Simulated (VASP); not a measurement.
Set up this calculation in VASP 6.6.1, as the native input.

| Item | Value |
| --- | --- |
| Task | relaxation of the atoms |
| Functional | PBE |
| Potentials or basis | VASP PAW PBE potentials, release 64 (Mg, Si) |
| Cutoff | 520 eV |
| k mesh | 7 × 7 × 1 |
| Occupations | gaussian, width 0.03 eV |
| Spin | no spin polarisation |
| Dipole correction | yes |
| Further INCAR settings | ALGO = Fast; EDIFF = 1e-07; IBRION = 2; EDIFFG = -0.01; NSW = 90 |

The structure of Mg2Si lies in POSCAR:

```
Mg2Si
1.0
    4.4967607000      0.0000000000      0.0000000000
   -2.2483804000      3.8943090000      0.0000000000
    0.0000000000      0.0000000000     19.5073436400
Mg Si
4 2
Direct
    0.0000000000      0.0000000000      0.3588392200
    0.3333330000      0.6666670000      0.4529464100
    0.6666670000      0.3333330000      0.5470535900
    0.0000000000      0.0000000000      0.6411607800
    0.6666670000      0.3333330000      0.4058902400
    0.3333330000      0.6666670000      0.5941097600
```

The cell was built by a generator and needn't be a form met in nature.

One way to write it, as run:

INCAR

```
SYSTEM = Mg2Si
PREC = Accurate
ENCUT = 520
EDIFF = 1E-7
ISMEAR = 0
SIGMA = 0.03
LREAL = .False.
LASPH = .True.
NELM = 120
ALGO = Fast
ISIF = 2
LWAVE = .False.
LCHARG = .False.
LDIPOL = .True.
IDIPOL = 3
DIPOL = 0.5 0.5 0.500
GGA = PE
IBRION = 2
NSW = 90
EDIFFG = -0.01
KPAR = 2
```

KPOINTS

```
Automatic mesh
0
Gamma
  7 7 1
  0 0 0
```

Potentials or basis: VASP PAW PBE potentials, release 64 (Mg, Si).

Run with:

```bash
$ cat potpaw_PBE.64/Mg/POTCAR potpaw_PBE.64/Si/POTCAR > POTCAR
$ mpirun -np 2 vasp_std > vasp.out
```

It gave:

The energy gained by relaxing is 23.2 meV/atom and the ionic steps are 10. The largest force after relaxing is 0.010 eV/Å and the band gap on the k mesh is 0.80 eV, indirect (least direct gap 1.29 eV).

Wall time 3.9 min on 2 MPI ranks on Intel(R) Xeon(R) Platinum 8375C CPU @ 2.90GHz (Ice Lake), with other jobs on the host, peak memory 0.48 GiB a rank.
